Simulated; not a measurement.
An input:

```yaml
crystal:
  lattice:
    - [3.0597022634, 0.0, 0.0]
    - [-1.5298511317, 2.6497798881, 0.0]
    - [0.0, 0.0, 10.3795357013]
  atoms:
    - { symbol: Au, position: [0.0, 0.0, 1.0] }
    - { symbol: Au, position: [0.0, 0.0, 0.5] }
    - { symbol: Au, position: [0.3333333333, 0.6666666667, 0.25] }
    - { symbol: Au, position: [0.6666666667, 0.3333333333, 0.75] }
hamiltonian:
  xc: blyp
  pseudopotentials:
    kind: paw
    paw:
      Au: "pseudopotentials/Au.paw"
basis:
  ecutwfc: 420
  fft_grid_basis: typed
kpoints:
  mp_grid: { grid: [14, 14, 4], shift: [0, 0, 0] }
magnetization:
  spin_polarized: false
scf:
  occupations: { method: fermi_dirac, width: 0.1 }
  lower_state_search: "off"
output:
  stress: true
  write_density: true
  write_potential: true
  elf: true
  volumetric_format: npy
```

and its output:

```
Engine: dft, aarch64-unknown-linux-gnu
Pseudopotentials: kind: paw
Pseudopotential: Au, paw, valence charge 19, recommended cutoff 420 eV (normal) 
Functional definition: BLYP
  parameter beta = 0.0042
  parameter a = 0.04918
  parameter b = 0.132
  parameter c = 0.2533
  parameter d = 0.349
  exchange = b88_x(beta = beta)
  correlation = lyp_c(a = a, b = b, c = c, d = d)
Crystal: 4 atoms, lattice volume = 84.152 Å³
Basis set: ecut = 420 eV, 1631 PW (Γ), exchange–correlation on 48×48×144 points (8 copies of the dense FFT grid, shifted against one another)
Bands: 46, of which v1, the nominal top of the filled ones, is band 38 counted from 1 (37 counted from 0)
Symmetry: 24 space group operations
Space group: P63/mmc (ITA 194), of the structure as read, at distance tolerance 4.4e-5 Å
k-points: 72 of 784
Non-local potential: Au, projectors of the file, l = 0: 3, l = 1: 2, l = 2: 2, l = 3: 1
PAW form: soft (Blöchl's): semilocal exchange-correlation on the pseudo side does not see the compensation charge
PAW frozen core: Au, regenerated for the run's functional, and the local potential with it (the file was generated under x = pbe(κ = 0.804, μ = 0.2195149727645171), c = pbe(β = 0.06672455060314922))
PAW one-centre angular grid: Au, 590 points (default); XC on 64 Gauss nodes
Initial density: superposition of atomic densities (neutral atoms: chi_scale 0, normalization atom), corrected by the library's trained network
Initial wavefunctions: pseudopotential atomic-orbital guess
Functional: x = b88, c = lyp
SCF iter   1: F=—  HF=-52703.899821 eV  |F-HF|=—  |Δ(HF+E_count)|=         —  Δρ=5.13e-3  dr2=2.11e-2  ethr=1.77e-3  ⟨swp⟩=6.2  Hψ=11093  notcnv=0  defer=52
SCF iter   2: F=—  HF=-52703.901687 eV  |F-HF|=—  |Δ(HF+E_count)|=   1.87e-3  Δρ=3.20e-3  dr2=7.43e-3  ethr=2.77e-5  ⟨swp⟩=2.2  Hψ=5290  notcnv=0  defer=61
SCF iter   3: F=—  HF=-52703.902546 eV  |F-HF|=—  |Δ(HF+E_count)|=   8.59e-4  Δρ=6.75e-4  dr2=3.33e-4  ethr=9.78e-6  ⟨swp⟩=2.4  Hψ=4591  notcnv=0  defer=61
SCF iter   4: F=—  HF=-52703.902763 eV  |F-HF|=—  |Δ(HF+E_count)|=   2.17e-4  Δρ=1.65e-4  dr2=1.95e-5  ethr=4.38e-7  ⟨swp⟩=2.0  Hψ=4571  notcnv=0  defer=61
SCF iter   5: F=—  HF=-52703.902775 eV  |F-HF|=—  |Δ(HF+E_count)|=   1.16e-5  Δρ=5.57e-5  dr2=2.46e-6  ethr=2.56e-8  ⟨swp⟩=2.2  Hψ=5102  notcnv=0  defer=61
SCF iter   6: F=—  HF=-52703.902776 eV  |F-HF|=—  |Δ(HF+E_count)|=   1.28e-6  Δρ=1.37e-5  dr2=1.65e-7  ethr=3.23e-9  ⟨swp⟩=2.0  Hψ=4872  notcnv=0  defer=61
SCF iter   7: F=-52703.902776 eV  HF=-52703.902776 eV  |F-HF|=3.33e-9  |Δ(HF+E_count)|=   4.57e-8  Δρ=4.54e-6  dr2=1.70e-8  ethr=1.32e-10  ⟨swp⟩=12.2  Hψ=20690  notcnv=0
SCF 1 converged in 7 iterations: F = -52703.902776 eV  dr2 = 1.70e-8
SCF converged after 7 iterations
Free energy (F): -52703.902776 eV
Harris-Foulkes:  -52703.902776 eV  (|F-HF|=3.33e-9)
Internal energy: -52703.858646 eV  (E = F + TS)
E sigma→0 (E₀):  -52703.880711 eV
Entropy (-TS):   -0.044130 eV (-11.033 meV/atom)
Fermi energy:    15.877166 eV
--- Per-component energies (eV) ---
  E_band       = -1129.743334
  E_kinetic    = 2413.282668
  E_local      = -8060.436323  (includes V_loc(G=0)·N_el)
  E_nonlocal   = 288.465340
  E_hartree    = 3370.997970
  E_xc         = -894.226989
  E_vxc        = -1075.566686  (∫ρ·V_xc dr)
  E_paw        = -38947.488670  (= ΣΔE_a)
  E_vpaw       = -1437.497797  (= ΣTr[D̂ρ^β])
  E_aug_tail   = 0.005319  (compensation charges beyond the density's cutoff)
  E_ewald      = -10875.027128
  E_core_change = 0.569168  (= ΣΔE_core)
  E_smearing   = -0.044130  (= −TS)
  E_closure    = 0.000000  (closes the sum)
  Σ components = -52703.902776   (vs F -52703.902776, Δ=0.00e0)
--- Stress (GPa, compression-positive) ---
       -6.237871       0.000000       0.000000
        0.000000      -6.237871       0.000000
        0.000000       0.000000      -5.834706
  P = ⅓ Tr σ = -6.1035 GPa (-61.035 kbar)
--- Band table (eV; the first three rows and the last of 72) ---
  k-point 0: bands = ["-88.9343", "-88.9329", "-88.9328", "-88.9314", "-40.3558", "-40.3162", "-40.3158", "-40.2974", "-40.2974", "-40.2918", "-40.2918", "-40.2916", "-40.2916", "-40.2860", "-40.2860", "-40.2761", "8.0895", "9.4784", "9.4792", "10.1419", "11.9695", "12.0854", "12.0918", "12.1375", "12.1375", "12.1642", "12.1642", "12.3022", "12.3022", "12.3464", "12.3464", "13.0432", "13.0432", "13.3709", "13.3709", "13.5292", "13.5292", "13.9140", "13.9140", "15.8087", "17.4715", "25.0357", "25.0540", "30.6028", "30.6255", "31.5186"]
  k-point 1: bands = ["-88.9342", "-88.9334", "-88.9323", "-88.9315", "-40.3527", "-40.3313", "-40.3008", "-40.2969", "-40.2969", "-40.2939", "-40.2939", "-40.2895", "-40.2895", "-40.2864", "-40.2864", "-40.2792", "8.1945", "8.9606", "9.8803", "10.1313", "11.9254", "11.9530", "12.1538", "12.1538", "12.1804", "12.1804", "12.2820", "12.2820", "12.3216", "12.3216", "12.5964", "13.0813", "13.0813", "13.2891", "13.2891", "13.6252", "13.6252", "13.8740", "13.8740", "14.8126", "18.6898", "22.7947", "27.2830", "30.5010", "30.7075", "30.9934"]
  k-point 2: bands = ["-88.9339", "-88.9339", "-88.9318", "-88.9318", "-40.3441", "-40.3441", "-40.2957", "-40.2957", "-40.2957", "-40.2957", "-40.2878", "-40.2878", "-40.2877", "-40.2877", "-40.2877", "-40.2877", "8.4987", "8.4987", "10.0723", "10.0723", "11.9199", "11.9199", "12.1884", "12.1884", "12.1884", "12.1884", "12.2745", "12.2745", "12.2745", "12.2745", "13.1745", "13.1745", "13.1745", "13.1745", "13.5436", "13.5436", "13.7662", "13.7662", "13.7662", "13.7662", "20.6437", "20.6437", "29.2771", "29.2771", "30.8490", "30.8490"]
  k-point 71: bands = ["-88.9295", "-88.9295", "-88.9294", "-88.9294", "-40.3621", "-40.3621", "-40.3559", "-40.3559", "-40.3478", "-40.3478", "-40.3402", "-40.3402", "-40.3034", "-40.3034", "-40.2991", "-40.2991", "11.1941", "11.1941", "11.3678", "11.3678", "11.6617", "11.6617", "11.8759", "11.8759", "12.2625", "12.2625", "12.2787", "12.2787", "12.8079", "12.8079", "13.1756", "13.1756", "13.7671", "13.7671", "13.9246", "13.9246", "17.9334", "17.9334", "18.2908", "18.2908", "20.1057", "20.1057", "21.5321", "21.5321", "22.5223", "22.5223"]
```

Launched by

```sh
dft run input.yaml --threads 2 --pin off --max-ram 5120MiB --backend cpu --events-out ev --progress --plain --runs-dir out
```

On 2 threads of Arm Neoverse V2 (shared host) this took about 6.8 s of wall time and 13 s of CPU time.
